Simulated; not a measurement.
Theory: DFT PBE, scalar-relativistic, plane waves, PAW. Settings: cutoff 420 eV, Γ-centred meshes spaced at most about 0.3 Å⁻¹, and about 0.25 Å⁻¹ or finer for metals (2π included), Gaussian smearing. No spin polarisation.

These are static total energies at zero pressure.

Question: Which of these relaxed structures of SrIn2Te2S2 is the lowest in energy?
A.

```
CELL_PARAMETERS angstrom
6.51676 -2.76850 0.00000
6.51676 2.76850 0.00000
-3.28790 0.00000 6.33430
ATOMIC_POSITIONS crystal
Sr 0.00000 0.00000 0.00000
In 0.63944 0.63944 0.49576
In 0.36056 0.36056 0.50424
Te 0.40754 0.40754 0.15027
Te 0.59246 0.59246 0.84973
S 0.83945 0.83945 0.53831
S 0.16055 0.16055 0.46169
```

B.

```
CELL_PARAMETERS angstrom
-3.02335 3.02335 5.40164
3.02335 -3.02335 5.40164
3.02335 3.02335 -5.40164
ATOMIC_POSITIONS crystal
Sr 0.00000 0.00000 0.00000
In 0.25000 0.75000 0.50000
In 0.75000 0.25000 0.50000
Te 0.30640 0.30640 0.00000
Te 0.69360 0.69360 0.00000
S 0.50000 0.00000 0.50000
S 0.00000 0.50000 0.50000
```

Answer: A. The other, B, lies 180 meV/atom higher. Forms: A C2/m; B I4/mmm. Counting S or Te atoms around In and Sr (for each partner element, those within 1.25 times its shortest distance or 1.15 times the sum of covalent radii, where it is the nearest in units of that sum or under 1.3): A has Sr 6, In 5; B has Sr 6, In 6. Both come from invented guesses. The lowest form computed isn't among them: it has space group C2 (No. 5), 33.8 Å³/atom and lies 8 meV/atom below the best shown.

Spin–orbit coupling, which can matter for Te, is left out. Cells relaxed within their symmetry can be saddle points. Some structure types and database cells were kept out of the candidates from the start, so a known form may be missing.
